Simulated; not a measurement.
An input:

```yaml
crystal:
  lattice:
    - [-1.8941349331, 1.8941349331, 1.8941349331]
    - [1.8941349331, -1.8941349331, 1.8941349331]
    - [1.8941349331, 1.8941349331, -1.8941349331]
  atoms:
    - { symbol: Sb, position: [0.0, 0.0, 0.0] }
hamiltonian:
  xc: pbesol
  pseudopotentials:
    kind: paw
    paw:
      Sb: "pseudopotentials/Sb.paw"
basis:
  ecutwfc: 420
  fft_grid_basis: typed
kpoints:
  mp_grid: { grid: [12, 12, 12], shift: [0, 0, 0] }
magnetization:
  spin_polarized: false
scf:
  occupations: { method: fermi_dirac, width: 0.1 }
relax:
  max_steps: 60
  f_tol: 0.01
  cell: {}
```

Output

```
Warning: the record states the generating functional pbe (its physics header spells it `PBE`), which answers neither for hamiltonian.xc's functional nor for the pbesol family's — results may be inconsistent (PPs are generated against a specific XC)
Engine: dft, x86_64-unknown-linux-gnu
Pseudopotentials: kind: paw
Pseudopotential: Sb, paw, valence charge 15, recommended cutoff 420 eV (normal) 
Functional definition: PBEsol
  exchange = pbesol_x
  correlation = pbesol_c
Crystal: 1 atoms, lattice volume = 27.183 Å³
Basis set: ecut = 420 eV, 555 PW (Γ), exchange–correlation on 48×48×48 points (8 copies of the dense FFT grid, shifted against one another)
Bands: 12, of which v1, the nominal top of the filled ones, is band 8 counted from 1 (7 counted from 0)
Symmetry: 48 space group operations
Space group: Im-3m (ITA 229), of the structure as read, at distance tolerance 3.0e-5 Å
k-points: 72 of 1728
Non-local potential: Sb, projectors of the file, l = 0: 2, l = 1: 2, l = 2: 2, l = 3: 2
PAW form: soft (Blöchl's): semilocal exchange-correlation on the pseudo side does not see the compensation charge
PAW frozen core: Sb, regenerated for the run's functional, and the local potential with it (the file was generated under x = pbe(κ = 0.804, μ = 0.2195149727645171), c = pbe(β = 0.06672455060314922))
PAW one-centre angular grid: Sb, 590 points (default); XC on 64 Gauss nodes
Initial density: superposition of atomic densities (neutral atoms: chi_scale 0, normalization atom), corrected by the library's trained network
Initial wavefunctions: pseudopotential atomic-orbital guess
Functional: x = pbesol(κ = 0.804, μ = 0.12345679012345678), c = pbesol(β = 0.046)
SCF iter   1: F=—  HF=-6407.916842 eV  |F-HF|=—  |Δ(HF+E_count)|=         —  Δρ=2.38e-3  dr2=6.80e-4  ethr=1.77e-3  ⟨swp⟩=5.1  Hψ=5010  notcnv=0
SCF iter   2: F=—  HF=-6407.915939 eV  |F-HF|=—  |Δ(HF+E_count)|=   9.03e-4  Δρ=1.49e-3  dr2=3.24e-4  ethr=4.53e-6  ⟨swp⟩=2.8  Hψ=1971  notcnv=0
SCF iter   3: F=—  HF=-6407.915887 eV  |F-HF|=—  |Δ(HF+E_count)|=   5.15e-5  Δρ=6.29e-4  dr2=5.49e-5  ethr=2.16e-6  ⟨swp⟩=2.0  Hψ=1397  notcnv=0
SCF iter   4: F=—  HF=-6407.915829 eV  |F-HF|=—  |Δ(HF+E_count)|=   5.86e-5  Δρ=1.23e-4  dr2=2.26e-6  ethr=3.66e-7  ⟨swp⟩=2.0  Hψ=1395  notcnv=0
SCF iter   5: F=—  HF=-6407.915828 eV  |F-HF|=—  |Δ(HF+E_count)|=   1.18e-6  Δρ=3.81e-5  dr2=4.98e-7  ethr=1.51e-8  ⟨swp⟩=2.0  Hψ=1397  notcnv=0
SCF iter   6: F=—  HF=-6407.915828 eV  |F-HF|=—  |Δ(HF+E_count)|=   6.52e-8  Δρ=2.23e-5  dr2=1.38e-7  ethr=3.32e-9  ⟨swp⟩=1.0  Hψ=853  notcnv=0
SCF iter   7: F=-6407.915827 eV  HF=-6407.915827 eV  |F-HF|=2.69e-8  |Δ(HF+E_count)|=   6.46e-8  Δρ=9.31e-6  dr2=2.04e-8  ethr=6.67e-10  ⟨swp⟩=4.3  Hψ=2452  notcnv=0
SCF 1 converged in 7 iterations: F = -6407.915827 eV  dr2 = 2.04e-8
relax step   1: F+E_penalty+E_count = -6407.91582744 eV  Δ(F+E_penalty+E_count) = +0.000e0 eV  max|allowed force component| = 0.000e0 eV/Å  Δτ_max = 0.0000 Å  P = -2.835 GPa  Ω = 27.183 Å³  (7 SCF iters, dr2 threshold 1.00e-7 eV, accepted)
...
SCF 4 converged in 3 iterations: F = -6407.927212 eV  dr2 = 5.60e-10
relax step   4: F+E_penalty+E_count = -6407.92721152 eV  Δ(F+E_penalty+E_count) = -1.973e-5 eV  max|allowed force component| = 0.000e0 eV/Å  Δτ_max = 0.0000 Å  P = -0.001 GPa  Ω = 25.981 Å³  energy of the carried Pulay correction = +3.009e-4 eV  (3 SCF iters, dr2 threshold 2.27e-8 eV, accepted)
Initial wavefunctions: pseudopotential atomic-orbital guess (no wavefunctions were taken with the density)
iter 1 solved again at ethr=2.13e-7 eV; its pass at ethr=3.10e-3 eV (dr2=3.20e-5 eV) is discarded
SCF iter   1: F=—  HF=-6407.926897 eV  |F-HF|=—  |Δ(HF+E_count)|=         —  Δρ=4.91e-5  dr2=7.56e-8  ethr=2.13e-7  ⟨swp⟩=2.8  Hψ=7162  notcnv=0
SCF iter   2: F=—  HF=-6407.926896 eV  |F-HF|=—  |Δ(HF+E_count)|=   5.09e-7  Δρ=2.60e-5  dr2=2.16e-8  ethr=5.04e-10  ⟨swp⟩=2.6  Hψ=1399  notcnv=0
SCF iter   3: F=—  HF=-6407.926896 eV  |F-HF|=—  |Δ(HF+E_count)|=   4.58e-8  Δρ=1.45e-6  dr2=2.63e-10  ethr=1.44e-10  ⟨swp⟩=2.2  Hψ=1359  notcnv=0
SCF iter   4: F=—  HF=-6407.926896 eV  |F-HF|=—  |Δ(HF+E_count)|=  5.28e-11  Δρ=4.21e-7  dr2=4.16e-11  ethr=1.76e-12  ⟨swp⟩=2.0  Hψ=1409  notcnv=0
SCF iter   5: F=—  HF=-6407.926896 eV  |F-HF|=—  |Δ(HF+E_count)|=  2.73e-12  Δρ=1.82e-7  dr2=1.16e-11  ethr=1.00e-12  ⟨swp⟩=5.0  Hψ=2847  notcnv=0
SCF iter   6: F=-6407.926896 eV  HF=-6407.926896 eV  |F-HF|=9.09e-13  |Δ(HF+E_count)|=  6.37e-12  Δρ=7.48e-8  dr2=1.74e-12  ethr=1.00e-12  ⟨swp⟩=5.0  Hψ=2929  notcnv=0
SCF 5 converged in 6 iterations: F = -6407.926896 eV  dr2 = 1.74e-12
relax step   5: F+E_penalty+E_count = -6407.92689616 eV  Δ(F+E_penalty+E_count) = +3.154e-4 eV  max|allowed force component| = 0.000e0 eV/Å  Δτ_max = 0.0000 Å  P = +0.002 GPa  Ω = 25.981 Å³  stress off target by 2.13e-3 GPa  SCF on the basis re-selected at this cell (its energy is not comparable with the rows above)  (6 SCF iters)
basis re-selected at this cell: Δ(F+E_penalty+E_count) = +3.154e-4 eV, ΔP = +0.003 GPa vs the last step (what re-selecting the basis moved, of the pressure what is left beyond the Pulay correction that the steps carried, after the strain that the cell walked since its last selection, with what the two solves' SCF thresholds leave and, on support functions, any second-order correction that the steps lacked; it is no measure of the basis error at this ecutwfc). This SCF's stress stands 2.13e-3 GPa from its target on what of the cell is left free (relax.cell.stress_tol is 5.00e-2 GPa) and its largest allowed force component is 0.00e0 eV/Å (relax.f_tol is 1.00e-2 eV/Å): within both
SCF converged after 6 iterations
Free energy (F): -6407.926896 eV
Harris-Foulkes:  -6407.926896 eV  (|F-HF|=9.09e-13)
Internal energy: -6407.909285 eV  (E = F + TS)
E sigma→0 (E₀):  -6407.918091 eV
Entropy (-TS):   -0.017611 eV (-17.611 meV/atom)
Fermi energy:    12.051338 eV
--- Per-component energies (eV) ---
  E_band       = -137.571675
  E_kinetic    = 207.563934
  E_local      = -1406.514033  (includes V_loc(G=0)·N_el)
  E_nonlocal   = 363.565470
  E_hartree    = 643.850814
  E_xc         = -137.916756
  E_vxc        = -97.152140  (∫ρ·V_xc dr)
  E_paw        = -4498.925881  (= ΣΔE_a)
  E_vpaw       = -492.736468  (= ΣTr[D̂ρ^β])
  E_aug_tail   = -0.000002  (compensation charges beyond the density's cutoff)
  E_ewald      = -1579.864689
  E_core_change = 0.331857  (= ΣΔE_core)
  E_smearing   = -0.017611  (= −TS)
  E_closure    = -0.000000  (closes the sum)
  Σ components = -6407.926896   (vs F -6407.926896, Δ=0.00e0)
--- Forces (eV/Å), atoms counted from 1 ---
  atom   1  Sb     0.00000000    -0.00000000     0.00000000
  max |Σ_I F_I| component: 5.26e-31 eV/Å
--- Stress (GPa, compression-positive) ---
        0.002132      -0.000000      -0.000000
        0.000000       0.002132       0.000000
        0.000000       0.000000       0.002132
  P = ⅓ Tr σ = 0.0021 GPa (0.021 kbar)
--- Relaxed structure (4 steps of the walk, 4 accepted, 1 SCFs on fresh bases) ---
  F+E_penalty+E_count = -6407.92689616 eV   max|allowed force component| = 0.000e0 eV/Å   (the final SCF, on the basis selected at the relaxed cell)
  cell:  # Å, volume = 25.9808 Å³
    - [-1.8657968255336213, 1.8657968255336213, 1.8657968255336213]
    - [1.8657968255336213, -1.8657968255336213, 1.8657968255336213]
    - [1.8657968255336213, 1.8657968255336213, -1.8657968255336213]
  atoms:
    - { symbol: Sb, position: [0.0, 0.0, 0.0] }
```

Command:

```sh
dft run input.yaml --threads 2 --pin off --max-ram 5120MiB --backend cpu --events-out ev --progress --plain --runs-dir out
```

On 2 threads of AMD EPYC 9R45 (Zen 5) (shared host) this took about 1.8 s of wall time and 2.9 s of CPU time.
